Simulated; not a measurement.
This Hf4N structure is the end of a relaxation. The cell was found from a proposed guess, not taken from experiment.

Method: DFT PBE, scalar-relativistic, plane waves, PAW. Cutoff 420 eV, Γ-centred mesh, Gaussian smearing, no spin polarisation.

```xyz
5
Lattice="3.2150 0.0000 0.0000 -1.6075 2.7843 0.0000 0.0000 0.0000 10.2897" Properties=species:S:1:pos:R:3 pbc="T T T"
Hf    1.6075    0.9281    8.9910
Hf    0.0000    1.8562    1.2988
Hf    1.6075    0.9281    3.8794
Hf    0.0000    1.8562    6.4103
N     0.0000    0.0000    0.0000
```

The zero of energy is the elements' standard structures at the same level (N₂ as a molecule); no fitted shifts are applied.

Q: Find its symmetry and describe it.

A: P-3m1 (No. 164). Conventional cell: a = 3.215 Å, c = 10.290 Å. Hf on its first site is surrounded by 3 N at 2.27 Å and 12 Hf at 3.18–3.22 Å; Hf on its second site has 12 Hf at 3.14–3.22 Å; N has 6 Hf at 2.27 Å.

Q: How far does it lie from the elements in energy?

A: −0.68 eV/atom.

Q: Is it a metal?

A: Yes, bands cross the Fermi level on the 12×12×4 mesh.

The last run used a 12×12×4 mesh (in the run's order of axes) for its 5-atom cell and Gaussian smearing of 0.10 eV. These runs have no spin–orbit coupling, which can matter for Hf. The cell is a metal run without spin; a magnetic state may lie lower. A structure relaxed within its symmetry needn't be a true minimum. Another cell of the same search, in Cmce, lies 53 meV/atom lower, so this cell isn't the stable form at this level.

Time and hardware: 3 of the runs behind this (PBE cell relaxation; inputs of 5 to 10 atoms) needed 7.5 s to 2.1 min of wall time each, on one thread of AMD EPYC 9R45 (Zen 5). Launch command: `dft run input.yaml --threads 1 --pin off --max-ram 2560MiB --backend cpu --events-out ev --progress --plain --runs-dir out`. The hosts were shared, so the times are rough. The program was a development build.
